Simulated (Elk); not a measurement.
Re (fcc type) with the speed of light scaled

```
Re
1.0
     0.00000    1.95569    1.95569
     1.95569    0.00000    1.95569
     1.95569    1.95569    0.00000
Re
1
Cartesian
  0.0000 0.0000 0.0000
```

This is a prototype cell at a chosen volume, and whether it is the ground state is a separate question.

Computed with Elk 11.2.3 (with local patches); functional PBE, with spin–orbit coupling. Settings: a Γ-centred 17×17×17 k mesh, Fermi–Dirac smearing of 0.082 eV, R·Kmax = 7.5, lmax = 8, sphere radii Re 2.41 bohr, no spin polarisation. Methods: all-electron APW+lo with Dirac cores.

Elk adds spin–orbit coupling in a second variation, which leaves splittings of heavy p states low (gaps of thallium halides came out 0.2 eV above those of Dirac's equation). Elk's basis wasn't converged run by run.

The speed of light is multiplied by the factor in the first column at a fixed cell: 100 is the non-relativistic limit, and factors under 1 make relativity stronger than in nature. Core levels are depths below the Fermi level (valence top where gapped); d and s states are counted within 12 eV under the Fermi level. The bcc partner has the same volume and radius and a 17×17×17 mesh; energies are extrapolated to zero smearing.

```csv
c/c0,"N(EF), interpolated DOS (states/eV/atom)",Re 4s (eV),Re 4p splitting (eV),centre of filled d (eV),filled s in the sphere (e),E(fcc) − E(bcc) (meV/atom),"sphere electrons − Z, Re"
1,0.79,594.2,72.96,-3.01,0.41,-243.7,-2.122
5,1.04,499.6,2.32,-2.85,0.30,-217.7,-2.018
100,1.05,496.3,0.01,-2.85,?,-218.0,-2.013
```

Problem. Give the missing entry: row "100", column "filled s in the sphere (e)".

Solution. 0.29.

Problem. One more run gave N(EF), interpolated DOS (states/eV/atom) = 0.90, Re 4s (eV) = 549.4, Re 4p splitting (eV) = 38.95, centre of filled d (eV) = -2.93, filled s in the sphere (e) = 0.35, E(fcc) − E(bcc) (meV/atom) = -226.2, sphere electrons − Z, Re = -2.084. By which factor was the speed of light scaled?

Solution. 1.3. The s level of the table deepens steadily as c falls, which places it among the rows.

Problem. How does the Re 4p splitting scale with c?

Solution. From c/c0 = 1 to 5 it falls from 72.96 to 2.32 eV, a power of c^-2.14. First-order theory gives c^−2; the excess comes from higher orders in (Z/c)², which pull the p1/2 state in.

Time and hardware: 8 timed runs behind this took 2.4 to 2.6 min of wall time each (median 2.5 min), on one thread of Arm Neoverse V1. Launch command: `OMP_NUM_THREADS=1 elk`. The hosts were shared, so the times are rough.
